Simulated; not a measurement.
An input:

```yaml
crystal:
  lattice:
    - [-2.1910720922, 2.1910720922, 1.1963253623]
    - [2.1910720922, -2.1910720922, 1.1963253623]
    - [2.1910720922, 2.1910720922, -1.1963253623]
  atoms:
    - { symbol: Ni, position: [0.0, 0.0, 0.0], spin: 0.8 }
    - { symbol: Ni, position: [0.75, 0.25, 0.5], spin: 0.8 }
hamiltonian:
  xc: pbe
  pseudopotentials:
    kind: paw
    paw:
      Ni: "pseudopotentials/Ni.paw"
basis:
  ecutwfc: 420
  fft_grid_basis: typed
kpoints:
  mp_grid: { grid: [15, 15, 10], shift: [0, 0, 0] }
magnetization:
  spin_polarized: true
scf:
  occupations: { method: fermi_dirac, width: 0.05 }
relax:
  max_steps: 60
  f_tol: 0.01
  cell: {}
```

Terminal output

```
Warning: crystal.symmetry: narrowed to the stabiliser of the k-point mesh — unitary ops 16 → 4; excluded 12 operations that carry a point of the 15×15×10 mesh (shift [0, 0, 0]) off the mesh (the run samples exactly the mesh kpoints.mp_grid names, as under crystal.symmetry.detect: false, and its converged state has the mesh's symmetry, not the crystal's; ε∞, the Born charges and the force constants of a linear response (`dielectric:` by the response, `phonons.method: dfpt`) are averaged over those of the crystal's operations that the state keeps within a tolerance, where `mesh_tensors`, `unaveraged_element` or `gamma_mean_max_change_ev_ang2` stands beside them; a row that `dielectric.field_direction` solves alone is averaged likewise, with nothing beside; a Γ-centred mesh of equal divisions is mapped onto itself by every operation and keeps the whole group, as does a half-shifted one under kpoints.further_shifts: images)
Engine: dft, x86_64-unknown-linux-gnu
Pseudopotentials: kind: paw
Pseudopotential: Ni, paw, valence charge 18, recommended cutoff 420 eV (normal) 
Functional definition: PBE
  parameter kappa = 0.804
  parameter beta = 0.06672455060314922
  exchange = pbe_x(kappa = kappa, mu = beta*pi^2/3)
  correlation = pbe_c(beta = beta)
Crystal: 2 atoms, lattice volume = 22.973 Å³
Basis set: ecut = 420 eV, 451 PW (Γ), exchange–correlation on 48×48×48 points (8 copies of the dense FFT grid, shifted against one another)
Bands: 23, of which v1, the nominal top of the filled ones, is band 18 counted from 1 (17 counted from 0)
Symmetry: 4 space group operations
k-points: 608 of 2250
Non-local potential: Ni, projectors of the file, l = 0: 3, l = 1: 2, l = 2: 3, l = 3: 1
PAW form: soft (Blöchl's): semilocal exchange-correlation on the pseudo side does not see the compensation charge
PAW one-centre angular grid: Ni, 590 points (default); XC on 64 Gauss nodes
Initial density: superposition of atomic densities (chi_scale 0.1, normalization cell)
Starting moments: Σ|m| = 1.6 μB on 2 of 2 sites
Initial wavefunctions: pseudopotential atomic-orbital guess
Functional: x = pbe(κ = 0.804, μ = 0.2195149727645171), c = pbe(β = 0.06672455060314922)
iter 1 solved again at ethr=1.34e-3 eV; its pass at ethr=3.10e-3 eV (dr2=4.82e-1 eV) is discarded
SCF iter   1: F=—  HF=-11676.331829 eV  |F-HF|=—  |Δ(HF+E_count)|=         —  Δρ=4.86e-2 (↑1.50e-2 ↓4.86e-2)  dr2=4.83e-1  dr2_m=7.55e-2  M=1.603 μB ∫|m|=1.657 μB  β_m=0.30  ethr=1.34e-3  ⟨swp⟩=1.0  Hψ=141931  notcnv=0
Mixer restart at iter 1: flushing history
SCF iter   2: F=—  HF=-11676.608968 eV  |F-HF|=—  |Δ(HF+E_count)|=   2.77e-1  Δρ=2.53e-2 (↑2.53e-2 ↓1.10e-2)  dr2=5.06e-2  dr2_m=4.28e-2  M=1.585 μB ∫|m|=1.658 μB  β_m=0.30  ethr=1.34e-3  ⟨swp⟩=2.2  Hψ=43852  notcnv=0
SCF iter   3: F=—  HF=-11677.260582 eV  |F-HF|=—  |Δ(HF+E_count)|=         —  Δρ=1.92e-2 (↑1.92e-2 ↓7.78e-3)  dr2=5.48e-2  dr2_m=1.56e-2  M=1.547 μB ∫|m|=1.632 μB  β_m=0.30  ethr=1.40e-4  ⟨swp⟩=2.4  Hψ=52642  notcnv=0  defer=3
Mixer restart at iter 3: flushing history
SCF iter   4: F=—  HF=-11677.750673 eV  |F-HF|=—  |Δ(HF+E_count)|=   4.90e-1  Δρ=1.02e-2 (↑1.02e-2 ↓7.30e-3)  dr2=2.90e-2  dr2_m=3.07e-3  M=1.496 μB ∫|m|=1.593 μB  β_m=0.60  ethr=1.40e-4  ⟨swp⟩=2.2  Hψ=45875  notcnv=0  defer=8
SCF iter   5: F=—  HF=-11678.419712 eV  |F-HF|=—  |Δ(HF+E_count)|=   6.69e-1  Δρ=1.51e-2 (↑3.85e-3 ↓1.51e-2)  dr2=4.57e-2  dr2_m=9.10e-3  M=1.367 μB ∫|m|=1.487 μB  β_m=0.44  ethr=8.05e-5  ⟨swp⟩=2.7  Hψ=54820  notcnv=0  defer=67
...
SCF iter   5: F=—  HF=-11679.303736 eV  |F-HF|=—  |Δ(HF+E_count)|=   1.10e-5  Δρ=1.32e-4 (↑3.60e-5 ↓1.32e-4)  dr2=1.88e-6  dr2_m=9.54e-7  M=1.274 μB ∫|m|=1.449 μB  β_m=0.77  ethr=6.87e-8  ⟨swp⟩=2.4  Hψ=45876  notcnv=0
SCF iter   6: F=—  HF=-11679.303739 eV  |F-HF|=—  |Δ(HF+E_count)|=   2.43e-6  Δρ=5.12e-5 (↑1.50e-5 ↓5.12e-5)  dr2=5.17e-7  dr2_m=7.67e-8  M=1.274 μB ∫|m|=1.449 μB  β_m=0.86  ethr=5.22e-9  ⟨swp⟩=2.0  Hψ=45729  notcnv=0
SCF iter   7: F=—  HF=-11679.303739 eV  |F-HF|=—  |Δ(HF+E_count)|=   3.81e-7  Δρ=2.07e-5 (↑7.76e-6 ↓2.07e-5)  dr2=9.31e-8  dr2_m=1.05e-8  M=1.274 μB ∫|m|=1.449 μB  β_m=0.93  ethr=1.44e-9  ⟨swp⟩=2.1  Hψ=41993  notcnv=0
SCF iter   8: F=-11679.303739 eV  HF=-11679.303739 eV  |F-HF|=8.15e-9  |Δ(HF+E_count)|=   6.06e-8  Δρ=6.53e-6 (↑2.52e-6 ↓6.53e-6)  dr2=1.10e-8  dr2_m=9.18e-10  M=1.274 μB ∫|m|=1.449 μB  ethr=2.59e-10  ⟨swp⟩=2.8  Hψ=106553  notcnv=0
SCF 24 converged in 8 iterations: F = -11679.303739 eV  dr2 = 1.10e-8
relax step  24: F+E_penalty+E_count = -11679.30373936 eV  Δ(F+E_penalty+E_count) = -1.506e-2 eV  max|allowed force component| = 2.723e-2 eV/Å  Δτ_max = 0.0689 Å  P = -0.479 GPa  Ω = 22.098 Å³  energy of the carried Pulay correction = -4.788e-4 eV  (8 SCF iters, dr2 threshold 2.00e-7 eV, accepted)
Step cancelled. What follows is not a result of the run: it is the report of the last solve that finished, which converged after 8 SCF iterations.
Magnetization: 1.2742 μB (18.6371 up, 17.3629 down)
Absolute magnetization: 1.4507 μB (∫|ρ↑−ρ↓|, with the PAW one-centre terms)
Spin contamination: 0.0142 ħ² per cell (⟨S²⟩ above its minimum at these occupations)
Per-site moments (μB) at R_I (Å): [(0.6766620191736462, 1.000892670173079), (0.6766620191736464, 1.000892670173079)]
Free energy (F): -11679.303739 eV
Harris-Foulkes:  -11679.303739 eV  (|F-HF|=8.15e-9)
Internal energy: -11679.273070 eV  (E = F + TS)
E sigma→0 (E₀):  -11679.288405 eV
Entropy (-TS):   -0.030670 eV (-15.335 meV/atom)
Fermi energy:    17.829290 eV
--- Per-component energies (eV) ---
  E_band       = -579.408876
  E_kinetic    = 564.115246
  E_local      = -6939.931251  (includes V_loc(G=0)·N_el)
  E_nonlocal   = 1272.420484
  E_hartree    = 2897.173665
  E_xc         = -169.305424
  E_vxc        = -218.298961  (∫ρ·V_xc dr)
  E_paw        = -3260.334032  (= ΣΔE_a)
  E_vpaw       = -1052.074386  (= ΣTr[D̂ρ^β])
  E_aug_tail   = 0.001298  (compensation charges beyond the density's cutoff)
  E_ewald      = -6043.413056
  E_smearing   = -0.030670  (= −TS)
  E_closure    = 0.000000  (closes the sum)
  Σ components = -11679.303739   (vs F -11679.303739, Δ=0.00e0)
--- Forces (eV/Å), atoms counted from 1 ---
  atom   1  Ni     0.02722944    -0.02722944    -0.00000000
  atom   2  Ni    -0.02722944     0.02722944     0.00000000
  max |Σ_I F_I| component: 6.94e-18 eV/Å
--- Stress (GPa, compression-positive) ---
       -0.689550      -0.464138      -1.584971
       -0.464138      -0.689550      -1.584971
       -1.584963      -1.584963      -0.272752
  P = ⅓ Tr σ = -0.5506 GPa (-5.506 kbar)
--- Band table (eV; the first three rows and the last of 1216) ---
  k-point 0 ↑: bands = ["-85.7953", "-85.7636", "-46.2664", "-46.1473", "-46.1106", "-46.0654", "-46.0092", "-45.9873", "8.8217", "13.0074", "15.0565", "15.4076", "15.7031", "15.7244", "15.8302", "16.0258", "16.7444", "16.8808", "17.1843", "17.2294", "22.9231", "39.9628", "41.9957"]
  k-point 1 ↑: bands = ["-85.7945", "-85.7644", "-46.2611", "-46.1466", "-46.1116", "-46.0693", "-46.0088", "-45.9887", "8.9147", "12.9521", "15.0259", "15.4025", "15.7195", "15.7264", "15.8116", "16.0396", "16.7137", "16.8249", "16.9108", "17.2395", "23.5066", "40.0335", "40.8666"]
  k-point 2 ↑: bands = ["-85.7922", "-85.7666", "-46.2460", "-46.1444", "-46.1146", "-46.0813", "-46.0077", "-45.9923", "9.1904", "12.7529", "14.9534", "15.3973", "15.6437", "15.7583", "15.7779", "16.0628", "16.2031", "16.6373", "16.9616", "17.2564", "24.9353", "38.5988", "40.2497"]
  k-point 607 ↓: bands = ["-84.9118", "-84.9118", "-45.4778", "-45.4778", "-45.2902", "-45.2902", "-45.2409", "-45.2409", "13.5323", "13.5323", "14.9951", "14.9951", "17.0783", "17.0783", "17.8612", "17.8612", "18.1020", "18.1020", "18.5971", "18.5971", "25.2307", "25.2307", "35.7741"]
End of that report.
Error: SIGTERM received: cancelled by the caller after 24 completed ionic steps
```

The calculation hadn't finished when its time ran out.

The PBE relaxation behind this (2 atoms in its input) was stopped at its time limit after 30 min of wall time on one thread of Intel Xeon Platinum 8259CL (Skylake/Cascade Lake). Command: `dft run input.yaml --threads 1 --pin off --max-ram 3584MiB --backend cpu --events-out ev --progress --plain --runs-dir out`. The host was shared with other jobs. The program was a development build.
